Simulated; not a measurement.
**Zincblende alloy of CuI and AgI (16 of 32 Cu sites exchanged), 64 atoms**

PAW, plane waves. PBEsol relaxation of volume and atoms (shape held) at the single k point (¼, ¼, ¼) without its symmetry partners; single points on the relaxed atoms at the Γ point alone, onto which points of the small cell's zone fold. Arrangement: quasirandom. No spin–orbit coupling unless named.

Relaxed structure:

```
Ag Cu I
1.0
    12.37701    0.00000    0.00000
     0.00000   12.37701    0.00000
     0.00000    0.00000   12.37701
Ag Cu I
16 16 32
Direct
  0.98932 0.99745 0.00122
  0.99804 0.99688 0.50094
  0.99809 0.49961 0.99299
  0.50632 0.01019 0.99554
  0.50397 0.99826 0.50818
  0.50634 0.50156 0.99767
  0.25643 0.25343 0.99110
  0.25321 0.25631 0.50532
  0.24533 0.74772 0.99723
  0.74809 0.24788 0.99748
  0.24822 0.99712 0.25983
  0.25386 0.50310 0.25417
  0.99223 0.24986 0.25524
  0.99868 0.74636 0.74778
  0.50344 0.74660 0.25576
  0.50376 0.75236 0.74778
  0.99154 0.50277 0.50408
  0.50760 0.49869 0.50280
  0.24463 0.74217 0.50416
  0.74773 0.25707 0.50265
  0.75320 0.75097 0.00252
  0.75213 0.74301 0.49988
  0.24937 0.00446 0.74351
  0.24872 0.49499 0.73927
  0.75045 0.99522 0.25547
  0.74931 0.00249 0.74598
  0.74883 0.50390 0.26094
  0.75006 0.49735 0.74088
  0.99494 0.25379 0.74152
  0.98863 0.74608 0.25721
  0.51210 0.25436 0.25847
  0.50403 0.25251 0.74181
  0.12404 0.12714 0.12402
  0.12199 0.12694 0.63318
  0.11244 0.63074 0.13379
  0.12625 0.61384 0.61839
  0.62909 0.12443 0.14352
  0.63377 0.13401 0.63000
  0.64049 0.62447 0.12686
  0.63278 0.61852 0.61699
  0.38697 0.36751 0.13407
  0.38749 0.38373 0.62932
  0.37843 0.87463 0.12270
  0.35700 0.87263 0.62226
  0.86274 0.38472 0.13265
  0.87321 0.37609 0.62168
  0.86655 0.86697 0.13583
  0.85736 0.87158 0.62430
  0.38525 0.13384 0.37211
  0.37961 0.12582 0.85141
  0.37892 0.62397 0.39538
  0.36530 0.61435 0.86374
  0.85647 0.12432 0.38041
  0.87452 0.12674 0.85675
  0.87260 0.62246 0.38007
  0.85558 0.62334 0.87047
  0.11388 0.38343 0.38497
  0.12217 0.37451 0.85492
  0.12066 0.85465 0.37749
  0.12893 0.88498 0.86423
  0.62740 0.37889 0.37927
  0.62647 0.37439 0.85637
  0.63930 0.87180 0.38102
  0.64180 0.87620 0.87501
```

Problem. What are the mean bond lengths by pair (pairs within 1.2 times the sum of covalent radii, less contacts 15 % beyond the pair's median; cation–cation pairs of compounds aside; long ionic contacts are cut short by that bound)?

Solution. Ag–I 2.780 ± 0.014 Å (standard deviation, 64 bonds); Cu–I 2.589 ± 0.010 Å (standard deviation, 64 bonds).

Problem. What gap lies between the top filled and the lowest empty level in the single points?

Solution. HSE06 2.48 eV (61 s on NVIDIA GB200).
